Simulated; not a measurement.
**Barriers and T(E) in C/hBN/Cu**

Aim: where the metal's Fermi level sits in the semiconductor's gap in C/hBN/Cu, and what the stack passes. The semiconductor is C diamond(111), undoped, with its far face capped by hydrogen, and the metal is Cu fcc(111), with hBN sheets between them (three sheets in the relaxed core). After relaxation the nearest pair at the metal is Cu–N at 2.99 Å, along the normal, too long for a bond. The common net has a side of 2.51 Å, which strains the semiconductor by -0.6 %, the layer between by +0.0 % and the metal by -2.2 %, against typed lattice constants near PBE's. The first steps treat the bulk crystals alone.

Program: an electronic-structure code. Level of theory: PBE+D3(BJ) DFT, plane waves, PAW files, in the first sound run; inputs show where later runs differ. Results are calculated unless marked as measured.

### Step 1. Starting point

It takes space group R-3m (No. 166, trigonal). The conventional cell has a = 2.510 Å, b = 2.510 Å, c = 6.208 Å, α = 90.00°, β = 90.00°, γ = 120.00°. C has 4 C at 1.54 to 1.55 Å nearest.

### Step 2. The strained electrode, 6 atoms, electrode C diamond(111)

The electrode is held to the junction's net and relaxed along the normal; its spacing is used for the ideal lead layers.

File input.yaml:

```yaml
crystal:
  lattice:
    - [2.51, 0.0, 0.0]
    - [-1.255, 2.1737237635, 0.0]
    - [0.0, 0.0, 6.2080628731]
  atoms:
    - { symbol: C, position: [0.0, 0.0, 0.0] }
    - { symbol: C, position: [0.0, 0.0, 0.25] }
    - { symbol: C, position: [0.3333333333, 0.6666666667, 0.3333333333] }
    - { symbol: C, position: [0.3333333333, 0.6666666667, 0.5833333333] }
    - { symbol: C, position: [0.6666666667, 0.3333333333, 0.6666666667] }
    - { symbol: C, position: [0.6666666667, 0.3333333333, 0.9166666667] }
kpoints:
  mp_grid: { grid: [18, 18, 5] }
scf:
  occupations: { method: fermi_dirac, width: 0.1 }
  max_iter: 150
hamiltonian:
  xc: pbe
  dispersion: d3bj
relax:
  f_tol: 0.01
  max_steps: 40
  cell: { fix: [a, b, angles] }
```

The run is started by

```sh
dft run input.yaml --threads 4 --pin off --max-ram 16384MiB --backend cpu --events-out ev --progress --plain --runs-dir out
```

Numbers of over 12 decimals in the logs are rounded to 6 here.

What it wrote:

```text
Engine: dft, aarch64-unknown-linux-gnu
Pseudopotentials: kind: paw
Pseudopotential: C, paw, valence charge 4, recommended cutoff 420 eV (normal), C.paw
Functional definition: PBE
  parameter kappa = 0.804
  parameter beta = 0.066725
  exchange = pbe_x(kappa = kappa, mu = beta*pi^2/3)
  correlation = pbe_c(beta = beta)
Crystal: 6 atoms, lattice volume = 33.871 Å³
Basis set: ecut = 420 eV, 675 PW (Γ), exchange–correlation on 36×36×90 points (8 copies of the dense FFT grid, shifted against one another)
Bands: 18, of which v1, the nominal top of the filled ones, is band 12 counted from 1 (11 counted from 0)
Symmetry: 36 space group operations
Space group: R-3m (ITA 166), of the structure as read, at distance tolerance 3.2e-5 Å
k-points: 165 of 1620
Non-local potential: C, projectors of the file, l = 0: 2, l = 1: 2, l = 2: 1
PAW form: soft (Blöchl's): semilocal exchange-correlation on the pseudo side does not see the compensation charge
PAW one-centre angular grid: C, 110 points (default); XC on 64 Gauss nodes
Initial density: superposition of atomic densities (neutral atoms: chi_scale 0, normalization atom), corrected by the library's trained network
Initial wavefunctions: pseudopotential atomic-orbital guess
Functional: x = pbe(κ = 0.804, μ = 0.219515), c = pbe(β = 0.066725)
SCF iter   1: F=—  HF=-1505.989296 eV  |F-HF|=—  |Δ(HF+E_count)|=         —  Δρ=1.79e-3  dr2=2.70e-4  ethr=1.77e-3  ⟨swp⟩=5.4  Hψ=14854  notcnv=0
preconditioner: auto → none  [insulator: Δε(μ)=4.179 eV  Ē_g=17.153 eV  σ=0.100 eV  W_gap=1.00  n_scr=4 (ndim 8)  ℏωp=31.3 eV  f_vac=0.000  D(μ)=0.00/eV (n_scr^D=0)  ε∞_Penn≈4.3]
SCF iter   2: F=—  HF=-1505.989351 eV  |F-HF|=—  |Δ(HF+E_count)|=   5.48e-5  Δρ=8.62e-4  dr2=5.03e-5  ethr=1.12e-6  ⟨swp⟩=2.3  Hψ=6165  notcnv=0
SCF iter   3: F=—  HF=-1505.989520 eV  |F-HF|=—  |Δ(HF+E_count)|=   1.69e-4  Δρ=8.72e-5  dr2=5.04e-7  ethr=2.09e-7  ⟨swp⟩=2.1  Hψ=4527  notcnv=0
iter 4 did not close the SCF: its close was put off for the readings that it lacked (scf_convergence_deferred on its scf_iter line)
SCF iter   4: F=-1505.989522 eV  HF=-1505.989522 eV  |F-HF|=3.81e-9  |Δ(HF+E_count)|=   1.69e-6  Δρ=4.96e-6  dr2=2.10e-9  ethr=2.10e-9  ⟨swp⟩=2.0  Hψ=4690  notcnv=0
iter 5 did not close the SCF: its close was put off for the readings that it lacked (scf_convergence_deferred on its scf_iter line)
SCF iter   5: F=-1505.989522 eV  HF=-1505.989522 eV  |F-HF|=4.33e-10  |Δ(HF+E_count)|=   3.46e-9  Δρ=1.19e-6  dr2=1.27e-10  ethr=8.76e-12  ⟨swp⟩=2.0  Hψ=4574  notcnv=0
SCF iter   6: F=-1505.989522 eV  HF=-1505.989522 eV  |F-HF|=0.00e0  |Δ(HF+E_count)|=  4.73e-10  Δρ=7.33e-8  dr2=5.95e-13  ethr=1.00e-12  ⟨swp⟩=1.0  Hψ=7942  notcnv=0
SCF 1 converged in 6 iterations: F = -1505.989522 eV  dr2 = 5.95e-13
  greatest PAW one-centre occupation: 0.645 electrons in one spin orbital (limit 2), on the C atom at site 5 (counted from 0), in its partial waves of l = 0
relax step   1: F+E_penalty+E_count = -1505.98952191 eV  Δ(F+E_penalty+E_count) = +0.000e0 eV  max|allowed force component| = 2.982e-2 eV/Å  Δτ_max = 0.0000 Å  P = -1.525 GPa  Ω = 33.871 Å³  fix = [a, b, alpha, beta, gamma]  reactions: a +2.154, b +2.154 GPa  (6 SCF iters, dr2 threshold 1.00e-7 eV, accepted)
Crystal: 6 atoms, lattice volume = 33.659 Å³
Initial density: handed on by an earlier stage of this run
Initial wavefunctions: those handed on with the density
iter 1 solved again at ethr=3.91e-6 eV; its pass at ethr=3.10e-3 eV (dr2=9.39e-4 eV) is discarded
SCF iter   1: F=—  HF=-1505.997249 eV  |F-HF|=—  |Δ(HF+E_count)|=         —  Δρ=1.98e-3  dr2=9.14e-4  ethr=3.91e-6  ⟨swp⟩=2.2  Hψ=18772  notcnv=0
preconditioner: auto → none  [insulator: Δε(μ)=4.147 eV  Ē_g=17.226 eV  σ=0.100 eV  W_gap=1.00  n_scr=4 (ndim 8)  ℏωp=31.4 eV  f_vac=0.000  D(μ)=0.00/eV (n_scr^D=0)  ε∞_Penn≈4.3]
SCF iter   2: F=—  HF=-1505.997004 eV  |F-HF|=—  |Δ(HF+E_count)|=   2.44e-4  Δρ=8.15e-4  dr2=1.43e-4  ethr=3.81e-6  ⟨swp⟩=2.0  Hψ=4483  notcnv=0
SCF iter   3: F=—  HF=-1505.996974 eV  |F-HF|=—  |Δ(HF+E_count)|=   3.04e-5  Δρ=7.53e-5  dr2=5.19e-7  ethr=5.95e-7  ⟨swp⟩=2.7  Hψ=5141  notcnv=0
iter 4 did not close the SCF: its close was put off for the readings that it lacked (scf_convergence_deferred on its scf_iter line)
SCF iter   4: F=-1505.996974 eV  HF=-1505.996974 eV  |F-HF|=2.16e-9  |Δ(HF+E_count)|=   6.85e-7  Δρ=3.03e-6  dr2=1.03e-9  ethr=2.16e-9  ⟨swp⟩=2.2  Hψ=4655  notcnv=0
iter 5 did not close the SCF: its close was put off for the readings that it lacked (scf_convergence_deferred on its scf_iter line)
SCF iter   5: F=-1505.996974 eV  HF=-1505.996974 eV  |F-HF|=4.02e-11  |Δ(HF+E_count)|=   2.47e-9  Δρ=4.71e-7  dr2=1.93e-11  ethr=4.28e-12  ⟨swp⟩=2.0  Hψ=4912  notcnv=0
SCF iter   6: F=-1505.996974 eV  HF=-1505.996974 eV  |F-HF|=1.36e-12  |Δ(HF+E_count)|=  4.59e-11  Δρ=2.55e-8  dr2=1.35e-13  ethr=1.00e-12  ⟨swp⟩=1.0  Hψ=6600  notcnv=0
SCF 2 converged in 6 iterations: F = -1505.996974 eV  dr2 = 1.35e-13
  greatest PAW one-centre occupation: 0.646 electrons in one spin orbital (limit 2), on the C atom at site 5 (counted from 0), in its partial waves of l = 0
relax step   2: F+E_penalty+E_count = -1505.99697444 eV  Δ(F+E_penalty+E_count) = -7.453e-3 eV  max|allowed force component| = 1.337e-1 eV/Å  Δτ_max = 0.0016 Å  P = +1.278 GPa  Ω = 33.659 Å³  energy of the carried Pulay correction = +1.377e-3 eV  fix = [a, b, alpha, beta, gamma]  reactions: a +2.654, b +2.654 GPa  (6 SCF iters, dr2 threshold 6.00e-7 eV, accepted)
Crystal: 6 atoms, lattice volume = 33.635 Å³
iter 1 solved again at ethr=1.87e-7 eV; its pass at ethr=3.10e-3 eV (dr2=4.49e-5 eV) is discarded
SCF iter   1: F=—  HF=-1505.997793 eV  |F-HF|=—  |Δ(HF+E_count)|=         —  Δρ=4.95e-4  dr2=4.59e-5  ethr=1.87e-7  ⟨swp⟩=2.2  Hψ=17811  notcnv=0
preconditioner: auto → none  [insulator: Δε(μ)=4.167 eV  Ē_g=17.234 eV  σ=0.100 eV  W_gap=1.00  n_scr=4 (ndim 8)  ℏωp=31.4 eV  f_vac=0.000  D(μ)=0.00/eV (n_scr^D=0)  ε∞_Penn≈4.3]
SCF iter   2: F=—  HF=-1505.997772 eV  |F-HF|=—  |Δ(HF+E_count)|=   2.15e-5  Δρ=2.00e-4  dr2=6.43e-6  ethr=1.87e-7  ⟨swp⟩=2.2  Hψ=4785  notcnv=0
iter 3 did not close the SCF: its close was put off for the readings that it lacked (scf_convergence_deferred on its scf_iter line)
SCF iter   3: F=-1505.997770 eV  HF=-1505.997770 eV  |F-HF|=2.46e-8  |Δ(HF+E_count)|=   1.43e-6  Δρ=2.15e-5  dr2=5.01e-8  ethr=2.68e-8  ⟨swp⟩=2.6  Hψ=4879  notcnv=0
iter 4 did not close the SCF: its close was put off for the readings that it lacked (scf_convergence_deferred on its scf_iter line)
SCF iter   4: F=-1505.997770 eV  HF=-1505.997770 eV  |F-HF|=8.07e-11  |Δ(HF+E_count)|=   2.64e-8  Δρ=7.47e-7  dr2=6.33e-11  ethr=2.09e-10  ⟨swp⟩=2.3  Hψ=4759  notcnv=0
iter 5 did not close the SCF: its close was put off for the readings that it lacked (scf_convergence_deferred on its scf_iter line)
SCF iter   5: F=-1505.997770 eV  HF=-1505.997770 eV  |F-HF|=3.18e-12  |Δ(HF+E_count)|=  8.96e-11  Δρ=1.18e-7  dr2=1.33e-12  ethr=1.00e-12  ⟨swp⟩=2.2  Hψ=4709  notcnv=0
SCF iter   6: F=-1505.997770 eV  HF=-1505.997770 eV  |F-HF|=0.00e0  |Δ(HF+E_count)|=  3.18e-12  Δρ=4.75e-9  dr2=5.51e-15  ethr=1.00e-12  ⟨swp⟩=1.0  Hψ=6600  notcnv=0
SCF 3 converged in 6 iterations: F = -1505.997770 eV  dr2 = 5.51e-15
relax step   3: F+E_penalty+E_count = -1505.99777039 eV  Δ(F+E_penalty+E_count) = -7.959e-4 eV  max|allowed force component| = 7.347e-2 eV/Å  Δτ_max = 0.0008 Å  P = +1.599 GPa  Ω = 33.635 Å³  energy of the carried Pulay correction = +1.537e-3 eV  fix = [a, b, alpha, beta, gamma]  reactions: a +2.654, b +2.654 GPa  (6 SCF iters, dr2 threshold 6.00e-7 eV, accepted)
[...]
relax step   4: F+E_penalty+E_count = -1505.99807848 eV  Δ(F+E_penalty+E_count) = -3.081e-4 eV  max|allowed force component| = 3.652e-4 eV/Å  Δτ_max = 0.0010 Å  P = +1.754 GPa  Ω = 33.623 Å³  energy of the carried Pulay correction = +1.614e-3 eV  fix = [a, b, alpha, beta, gamma]  reactions: a +2.619, b +2.619 GPa  (6 SCF iters, dr2 threshold 6.00e-7 eV, accepted)
[...]
relax step   5: F+E_penalty+E_count = -1505.99665625 eV  Δ(F+E_penalty+E_count) = +1.422e-3 eV  max|allowed force component| = 2.763e-4 eV/Å  Δτ_max = 0.0000 Å  P = +1.679 GPa  Ω = 33.623 Å³  fix = [a, b, alpha, beta, gamma]  reactions: a +2.575, b +2.575 GPa  stress off target by 1.12e-1 GPa on what of the cell is left free  SCF on the basis re-selected at this cell (its energy is not comparable with the rows above)  (8 SCF iters)
[...]
relax step   6: F+E_penalty+E_count = -1505.99667698 eV  Δ(F+E_penalty+E_count) = -2.073e-5 eV  max|allowed force component| = 2.964e-5 eV/Å  Δτ_max = 0.0000 Å  P = +1.720 GPa  Ω = 33.620 Å³  energy of the carried Pulay correction = +1.966e-5 eV  fix = [a, b, alpha, beta, gamma]  reactions: a +2.581, b +2.581 GPa  (7 SCF iters, dr2 threshold 3.15e-8 eV, accepted)
iter 1 solved again at ethr=5.43e-9 eV; its pass at ethr=3.10e-3 eV (dr2=1.30e-6 eV) is discarded
SCF iter   1: F=—  HF=-1505.996632 eV  |F-HF|=—  |Δ(HF+E_count)|=         —  Δρ=3.50e-6  dr2=5.72e-10  ethr=5.43e-9  ⟨swp⟩=3.9  Hψ=23693  notcnv=0
SCF iter   2: F=—  HF=-1505.996626 eV  |F-HF|=—  |Δ(HF+E_count)|=   6.42e-6  Δρ=1.68e-6  dr2=1.16e-10  ethr=2.38e-12  ⟨swp⟩=2.8  Hψ=5376  notcnv=0
iter 3 did not close the SCF: its close was put off for the readings that it lacked (scf_convergence_deferred on its scf_iter line)
SCF iter   3: F=-1505.996626 eV  HF=-1505.996626 eV  |F-HF|=8.64e-12  |Δ(HF+E_count)|=  3.37e-10  Δρ=2.85e-7  dr2=3.71e-12  ethr=1.00e-12  ⟨swp⟩=2.0  Hψ=4791  notcnv=0
iter 4 did not close the SCF: its close was put off for the readings that it lacked (scf_convergence_deferred on its scf_iter line)
SCF iter   4: F=-1505.996626 eV  HF=-1505.996626 eV  |F-HF|=2.27e-13  |Δ(HF+E_count)|=  9.32e-12  Δρ=3.25e-8  dr2=1.63e-13  ethr=1.00e-12  ⟨swp⟩=1.0  Hψ=2970  notcnv=0
iter 5 did not close the SCF: its close was put off for the readings that it lacked (scf_convergence_deferred on its scf_iter line)
SCF iter   5: F=-1505.996626 eV  HF=-1505.996626 eV  |F-HF|=4.55e-13  |Δ(HF+E_count)|=  2.27e-13  Δρ=4.11e-9  dr2=1.98e-15  ethr=1.00e-12  ⟨swp⟩=1.0  Hψ=2970  notcnv=0
iter 6 did not close the SCF: its close was put off for the readings that it lacked (scf_convergence_deferred on its scf_iter line)
SCF iter   6: F=-1505.996626 eV  HF=-1505.996626 eV  |F-HF|=4.55e-13  |Δ(HF+E_count)|=  4.55e-13  Δρ=3.38e-10  dr2=1.21e-17  ethr=1.00e-12  ⟨swp⟩=1.0  Hψ=2970  notcnv=0
SCF iter   7: F=-1505.996626 eV  HF=-1505.996626 eV  |F-HF|=2.27e-13  |Δ(HF+E_count)|=  9.09e-13  Δρ=8.17e-11  dr2=8.02e-19  ethr=1.00e-12  ⟨swp⟩=1.5  Hψ=6726  notcnv=0
SCF 7 converged in 7 iterations: F = -1505.996626 eV  dr2 = 8.02e-19
relax step   7: F+E_penalty+E_count = -1505.99662567 eV  Δ(F+E_penalty+E_count) = +5.131e-5 eV  max|allowed force component| = 3.722e-5 eV/Å  Δτ_max = 0.0000 Å  P = +1.719 GPa  Ω = 33.620 Å³  fix = [a, b, alpha, beta, gamma]  reactions: a +2.581, b +2.581 GPa  stress off target by 4.35e-3 GPa on what of the cell is left free  SCF on the basis re-selected at this cell (its energy is not comparable with the rows above)  (7 SCF iters)
basis re-selected at this cell: Δ(F+E_penalty+E_count) = +5.131e-5 eV, ΔP = -0.001 GPa vs the last step (what re-selecting the basis moved, of the pressure what is left beyond the Pulay correction that the steps carried, after the strain that the cell walked since its last selection, with what the two solves' SCF thresholds leave and, on support functions, any second-order correction that the steps lacked; it is no m [...]
SCF converged after 7 iterations
Free energy (F): -1505.996626 eV
Harris-Foulkes:  -1505.996626 eV  (|F-HF|=2.27e-13)
Internal energy: -1505.996626 eV  (E = F + TS)
E sigma→0 (E₀):  -1505.996626 eV
Fermi energy:    15.608485 eV
--- Per-component energies (eV) ---
  E_band       = 107.603991
  E_kinetic    = 556.134542
  E_local      = -364.543493  (includes V_loc(G=0)·N_el)
  E_nonlocal   = 160.399285
  E_hartree    = 79.797996
  E_xc         = -292.949558
  E_vxc        = -363.732301  (∫ρ·V_xc dr)
  E_paw        = -595.552774  (= ΣΔE_a)
  E_vpaw       = -40.250082  (= ΣTr[D̂ρ^β])
  E_aug_tail   = 0.000048  (compensation charges beyond the density's cutoff)
  E_ewald      = -1048.120703
  E_disp       = -1.161969  (pairwise vdW)
  E_smearing   = -0.000000  (= −TS)
  E_closure    = -0.000000  (closes the sum)
  Σ components = -1505.996626   (vs F -1505.996626, Δ=0.00e0)
--- Forces (eV/Å), atoms counted from 1 ---
  atom   1  C     -0.00000000     0.00000000     0.00003722
  atom   2  C     -0.00000000    -0.00000000    -0.00003722
  atom   3  C     -0.00000000     0.00000000     0.00003722
  atom   4  C      0.00000000    -0.00000000    -0.00003722
  atom   5  C     -0.00000000     0.00000000     0.00003722
  atom   6  C      0.00000000    -0.00000000    -0.00003722
  max |Σ_I F_I| component: 3.70e-17 eV/Å
--- Stress (GPa, compression-positive) ---
        2.580532      -0.000000       0.000000
       -0.000000       2.580532       0.000000
        0.000000       0.000000      -0.004346
  P = ⅓ Tr σ = 1.7189 GPa (17.189 kbar)
--- Relaxed structure (5 steps of the walk, 5 accepted, 2 SCFs on fresh bases) ---
  F+E_penalty+E_count = -1505.99662567 eV   max|allowed force component| = 3.722e-5 eV/Å   (the final SCF, on the basis selected at the relaxed cell)
  cell:  # Å, volume = 33.6200 Å³
    - [2.510000, 0, 0]
    - [-1.255000, 2.173724, 0]
    - [0, 0, 6.161966]
  atoms:
    - { symbol: C, position: [0, 0, 1.919021804426229e-5] }
    - { symbol: C, position: [0, 0, 0.249981] }
    - { symbol: C, position: [0.333333, 0.666667, 0.333353] }
    - { symbol: C, position: [0.333333, 0.666667, 0.583314] }
    - { symbol: C, position: [0.666667, 0.333333, 0.666686] }
    - { symbol: C, position: [0.666667, 0.333333, 0.916647] }
```

It took 7.8 s on 4 threads of Arm Neoverse V2, shared host; peak memory 0.38 GiB; 28 s of CPU time.

The steps of the relaxation:

```csv
step,energy less that of the first step (eV),largest force component (eV/Å),pressure (GPa),volume (Å³)
1,0.0000,0.0298,-1.53,33.87
2,-0.0075,0.1337,1.28,33.66
3,-0.0082,0.0735,1.60,33.63
4,-0.0086,0.0004,1.75,33.62
5*,-0.0071,0.0003,1.68,33.62
6,-0.0072,0.0000,1.72,33.62
7*,-0.0071,0.0000,1.72,33.62
```

Relaxation steps marked * repeat the geometry before them on a plane-wave basis chosen anew for their cell, so energy and pressure can jump there.

Forces are held to the 36 operations that the run works with; a distortion that breaks them can't arise in this run.

```
     cell as run  before  after  change
           a (Å)   2.510  2.510  +0.0 %
           b (Å)   2.510  2.510  +0.0 %
           c (Å)   6.208  6.162  -0.7 %
volume (Å³/atom)    5.65   5.60  -0.7 %
```

The relaxed structure:

```xyz
6
Lattice="2.5100 0.0000 0.0000 -1.2550 2.1737 0.0000 0.0000 0.0000 6.1620" Properties=species:S:1:pos:R:3 pbc="T T T"
C     0.0000    0.0000    0.0001
C     0.0000    0.0000    1.5404
C     0.0000    1.4491    2.0541
C     0.0000    1.4491    3.5944
C     1.2550    0.7246    4.1081
C     1.2550    0.7246    5.6484
```

Numbers from this step:

```
free energy  : -1505.9966 eV
Fermi energy : 15.61 eV
pressure     : 1.719 GPa
```

The relaxation ends with a largest force component of 3.7e-5 eV/Å.

(Part 1 of 5 ends here.)

[Logs are printed without paths, hosts, clocks, repeated set-up lines and the standing remarks that a program may print on its own settings, such as how far it seeks lower states.]

[Hosts, paths, dates, database ids (printed as entryN), source tags and the programs' standing remarks are cut or masked in the printed files.]
